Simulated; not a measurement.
Cd2TeO, ordered on the zincblende lattice with 4 atoms a cell, 4 atoms and 62 valence electrons in a cell of about 97 Å³, was run 5 times in a PAW code, each time on 2 threads of Arm Neoverse V1, on a shared host.

| run | k mesh | irreducible k | cutoff (eV) | plane waves | bands | SCF iterations | wall time | peak host memory (GiB) |
| --- | --- | --- | --- | --- | --- | --- | --- | --- |
| relaxation, PBE | 8×8×8 | 65 | 420 | 1979 | 38 | 86 | 110 s | 0.45 |
| relaxation, r2SCAN | 6×6×6 | 32 | 500 | 2497 | 38 | 47 | ? | ? |
| bands, PBE | 8×8×8 | 65 | 420 | 1931 | 36 | 7 | 18 s | 0.47 |
| single point, r2SCAN | 8×8×8 | 65 | 500 | 2497 | 36 | 8 | 33 s | 0.6 |
| single point, PBE+SOC | 8×8×8 | 65 | 420 | 1931 | 72 | 13 | ? | ? |

(1) Estimate the missing times and memories.

## Answers

(1)

| run | wall time | peak host memory (GiB) |
| --- | --- | --- |
| relaxation, r2SCAN | 90 s | 0.57 |
| single point, PBE+SOC | 89 s | 1.1 |

Only the levels marked +SOC include spin-orbit coupling.
